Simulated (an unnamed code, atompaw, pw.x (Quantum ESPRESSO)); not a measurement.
carbon: does the PAW (atompaw) potential hold in the solid?

atompaw 4.2.0.5 input, output lines left out:

```
C 6
GGA-PBE scalarrelativistic loggrid 1500 logderivrange -3 5 201
2 2 0 0 0 0
2 1 2
0 0 0
c
v
v
2
2.60 2.50 2.30 2.35
y
2.95
n
y
0.05
n
y
0.05
y
1.7
n
custom polynom gramschmidtortho sinc
3 0 vpsmatchnc
1.32
2.60
2.50
2.60
2.60
2.60
```

Atomic tests: cutoffs needed: 18 Ry and 30 Ry (the cutoffs (Ry, on a coarse ladder) from which the occupation-weighted sum of valence levels, in a spherical-Bessel basis at the reference potential, stays within 10 and 1 mRy of its value at 400 Ry); ghost test: no extra level below or beside the all-electron valence levels (s, p, d, f tested) (spherical-Bessel basis up to 400 Ry, 20 bohr box); lowest eigenvalue of the overlap operator: 0.81 (s channel).

Crystal test: bcc C in pw.x 7.5, no spin, 18³ k-points, Fermi–Dirac smearing 0.01 Ry, cutoffs 40/400 Ry. The reference is all-electron LAPW (unnamed code) with the same functional, mesh and smearing; V0 and B0 come from Birch–Murnaghan fits to the pressures at five volumes. Errors are pseudo minus all-electron; Δ is the rms difference of the E(V) curves that follow from these fits, minima aligned, over ±6 % about the mean V0. Mesh and smearing are coarse, so the numbers serve the comparison and aren't converged zero-temperature values; the lattice is a test structure that the element need not adopt.

All-electron: a0 = 2.375 Å (V0 = 6.70 Å³/atom), B0 = 182.8 GPa.

Question: How far does the potential miss the all-electron equation of state?

Answer: mean pressure error (GPa): -5.70; a0 (Å): 2.351; a0 error (%): -0.98; B0 error (%): +15.0; Δ (meV/atom): 8.3. The largest radius (2.60 bohr) exceeds half the bond length (1.93 bohr), so the spheres overlap, which is one possible source of error among others. This is a poor potential for the solid.

```json
{"V (Å³/atom)": "6.226", "P all-electron (GPa)": "15.56", "P pseudo (GPa)": "10.06"}
{"V (Å³/atom)": "6.390", "P all-electron (GPa)": "9.46", "P pseudo (GPa)": "3.76"}
{"V (Å³/atom)": "6.554", "P all-electron (GPa)": "4.10", "P pseudo (GPa)": "-1.71"}
{"V (Å³/atom)": "6.718", "P all-electron (GPa)": "-0.60", "P pseudo (GPa)": "-6.40"}
{"V (Å³/atom)": "6.882", "P all-electron (GPa)": "-4.71", "P pseudo (GPa)": "-10.41"}
```

Question: At the middle volume, how do free energy and pressure move when the wave cutoff is lowered (ecutrho held at 400 Ry)?

Answer:

```json
{"cutoff (Ry)": "18", "shift of F (meV/atom)": "+121.6", "shift of P (GPa)": "-7.23"}
{"cutoff (Ry)": "24", "shift of F (meV/atom)": "+30.3", "shift of P (GPa)": "-3.05"}
{"cutoff (Ry)": "32", "shift of F (meV/atom)": "+2.3", "shift of P (GPa)": "-0.47"}
```

Input at the middle volume:

```
&control
  calculation='scf', prefix='x', pseudo_dir='./', outdir='./tmp', tstress=.true., disk_io='low'
/
&system
  ibrav=0, nat=1, ntyp=1, ecutwfc=40, ecutrho=400, nbnd=9,
  occupations='smearing', smearing='fd', degauss=0.01
/
&electrons
  conv_thr=1e-09, mixing_beta=0.4, electron_maxstep=70
/
ATOMIC_SPECIES
C 1.0 C.UPF
CELL_PARAMETERS angstrom
  -1.17891406 1.17891406 1.17891406
  1.17891406 -1.17891406 1.17891406
  1.17891406 1.17891406 -1.17891406
ATOMIC_POSITIONS crystal
C 0.0000 0.0000 0.0000
K_POINTS automatic
18 18 18 0 0 0
```

```bash
pw.x < C.scf.in > C.scf.out
```

Lines of the output:

```
Message from routine setup:
     using ibrav=0 with symmetry is DISCOURAGED, use correct ibrav instead
     lattice parameter (alat)  =       3.8587  a.u.
     unit-cell volume          =      44.2286 (a.u.)^3
     number of electrons       =         4.00
     number of Kohn-Sham states=            9
     kinetic-energy cutoff     =      40.0000  Ry
     charge density cutoff     =     400.0000  Ry
     scf convergence threshold =      1.0E-09
     Exchange-correlation= SLA PW PBX PBC
     number of k points=   195  Fermi-Dirac smearing, width (Ry)=  0.0100
     iteration #  1     ecut=    40.00 Ry     beta= 0.40
     total energy              =     -18.28548971 Ry
     estimated scf accuracy    <       0.01131960 Ry
     iteration #  2     ecut=    40.00 Ry     beta= 0.40
     total energy              =     -18.14096217 Ry
     estimated scf accuracy    <       0.00098356 Ry
     iteration #  3     ecut=    40.00 Ry     beta= 0.40
     total energy              =     -18.14450856 Ry
     estimated scf accuracy    <       0.00054712 Ry
     iteration #  4     ecut=    40.00 Ry     beta= 0.40
     total energy              =     -18.13313361 Ry
     estimated scf accuracy    <       0.00045630 Ry
     iteration #  5     ecut=    40.00 Ry     beta= 0.40
     total energy              =     -18.13489541 Ry
     estimated scf accuracy    <       0.00001463 Ry
     iteration #  6     ecut=    40.00 Ry     beta= 0.40
     total energy              =     -18.13487730 Ry
     estimated scf accuracy    <       0.00000042 Ry
     iteration #  7     ecut=    40.00 Ry     beta= 0.40
     the Fermi energy is    12.3640 ev
!    total energy              =     -18.13488016 Ry
     estimated scf accuracy    <          9.6E-10 Ry
     smearing contrib. (-TS)   =      -0.00154801 Ry
     convergence has been achieved in   7 iterations
          total   stress  (Ry/bohr**3)                   (kbar)     P=      -17.09
```

The run at the middle volume (195 k-points, 7 iterations) took about 6.6 s on one core of a shared host (Intel(R) Xeon(R) Platinum 8488C, 192 threads, 1488 GiB, load 100).
